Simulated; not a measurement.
**Time and memory for K3VS4**

```yaml
crystal:
  lattice:
    - [9.15110591, 0.0, 0.0]
    - [0.0, 10.58299046, 0.0]
    - [0.0, 0.0, 9.20845207]
  atoms:
    - { symbol: K, position: [0.0531018565, 0.9550053849, 0.2077229876] }
    - { symbol: K, position: [0.1380682431, 0.25, 0.4167046058] }
    - { symbol: K, position: [0.3619317569, 0.75, 0.9167046058] }
    - { symbol: K, position: [0.6380682431, 0.25, 0.0832953942] }
    - { symbol: K, position: [0.8619317569, 0.75, 0.5832953942] }
    - { symbol: K, position: [0.9468981435, 0.4550053849, 0.7922770124] }
    - { symbol: K, position: [0.5531018565, 0.5449946151, 0.2922770124] }
    - { symbol: K, position: [0.4468981435, 0.0449946151, 0.7077229876] }
    - { symbol: K, position: [0.5531018565, 0.9550053849, 0.2922770124] }
    - { symbol: K, position: [0.0531018565, 0.5449946151, 0.2077229876] }
    - { symbol: K, position: [0.4468981435, 0.4550053849, 0.7077229876] }
    - { symbol: K, position: [0.9468981435, 0.0449946151, 0.7922770124] }
    - { symbol: V, position: [0.7833182386, 0.75, 0.0143796103] }
    - { symbol: V, position: [0.7166817614, 0.25, 0.5143796103] }
    - { symbol: V, position: [0.2833182386, 0.75, 0.4856203897] }
    - { symbol: V, position: [0.2166817614, 0.25, 0.9856203897] }
    - { symbol: S, position: [0.3317351661, 0.0818779566, 0.0510415684] }
    - { symbol: S, position: [0.1975087849, 0.25, 0.7520481688] }
    - { symbol: S, position: [0.3024912151, 0.75, 0.2520481688] }
    - { symbol: S, position: [0.6975087849, 0.25, 0.7479518312] }
    - { symbol: S, position: [0.8024912151, 0.75, 0.2479518312] }
    - { symbol: S, position: [-0.0002543303, 0.25, 0.079795489] }
    - { symbol: S, position: [0.5002543303, 0.75, 0.579795489] }
    - { symbol: S, position: [0.4997456697, 0.25, 0.420204511] }
    - { symbol: S, position: [1.0002543303, 0.75, 0.920204511] }
    - { symbol: S, position: [0.6682648339, 0.5818779566, 0.9489584316] }
    - { symbol: S, position: [0.8317351661, 0.4181220434, 0.4489584316] }
    - { symbol: S, position: [0.1682648339, 0.9181220434, 0.5510415684] }
    - { symbol: S, position: [0.6682648339, 0.9181220434, 0.9489584316] }
    - { symbol: S, position: [0.3317351661, 0.4181220434, 0.0510415684] }
    - { symbol: S, position: [0.1682648339, 0.5818779566, 0.5510415684] }
    - { symbol: S, position: [0.8317351661, 0.0818779566, 0.4489584316] }
kpoints:
  mp_grid: { grid: [3, 3, 3] }
scf:
  occupations: { method: fermi_dirac, width: 0.02 }
hamiltonian:
  xc: lda
  pseudopotentials: { kind: paw }
output:
  forces: true
  stress: true
  populations: true
  efg:
    quadrupole_moments_barn: { K: 0.0603, V: -0.052, S: -0.0694 }
    contact_densities: true
```

```sh
dft run input.yaml --threads 4 --pin off --max-ram 10240MiB --backend cpu --events-out ev --progress --plain --runs-dir out
```

It runs on 4 threads of Intel Xeon Platinum 8375C CPU @ 2.90GHz (Ice Lake) (x86_64; 16 cores open to the job, memory cap 10.0 GiB, no GPU), a shared host with a load of 0.6 a core.

(1) Estimate the wall time and the peak memory.

Results:

(1) About 33 s of wall time (1.8 min of CPU time) and 3.3 GiB. The run holds 256 valence electrons in 160 bands, about 17471 plane waves a k-point and 8 irreducible k-points, and took 10 SCF iterations. Times on a shared host vary by tens of per cent.
